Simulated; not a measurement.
**Mn₂MoN₃ (P-3m1) at 2 levels of theory**

One geometry, relaxed with PBE; plane waves with PAW potentials, scalar-relativistic. Collinear spin, ending at 5.8 μB a primitive cell. Gaps are the least over mesh and band path; pressure is positive in compression.

```cif
data_structure
_symmetry_space_group_name_H-M 'P 1'
_symmetry_Int_Tables_number 1
_cell_length_a 2.8940
_cell_length_b 2.8940
_cell_length_c 7.5723
_cell_angle_alpha 90.000
_cell_angle_beta 90.000
_cell_angle_gamma 120.000
_cell_volume 54.93
loop_
_atom_site_label
_atom_site_type_symbol
_atom_site_fract_x
_atom_site_fract_y
_atom_site_fract_z
_atom_site_occupancy
Mn1 Mn 0.33333 0.66667 0.65260 1
Mn2 Mn 0.66667 0.33333 0.34740 1
Mo1 Mo 0.00000 0.00000 0.00000 1
N1 N 0.33333 0.66667 0.18372 1
N2 N 0.66667 0.33333 0.81628 1
N3 N 0.00000 0.00000 0.50000 1
```

| level | cutoff (eV) | k mesh | gap (eV) | pressure (GPa) | largest moment (μB) |
| --- | --- | --- | --- | --- | --- |
| PBE | 420 | 12×12×4 | 0 | 0.0 | 2.49 |

What comes out on the same cell with r2SCAN?

| level | cutoff (eV) | k mesh | gap (eV) | pressure (GPa) | largest moment (μB) |
| --- | --- | --- | --- | --- | --- |
| r2SCAN | 500 | 12×12×4 | 0 | 8.6 | 3.16 |

The state reached may not be the lowest one. Moments started parallel, and an antiferromagnetic order may lie lower.

It was reached by relaxing an invented guess, and it needn't be the stable form of this composition.

Run times: 4 of the runs behind this (inputs of 6 atoms) took 17 s to 1.7 min of wall time each, on one thread of Intel Xeon 6975P-C (Granite Rapids). Among them: PBE cell relaxation (2 runs), 17 to 85 s each; r2SCAN single point, 1.7 min. This isn't a like-for-like benchmark. The hosts were shared with other jobs. The program was a development build.
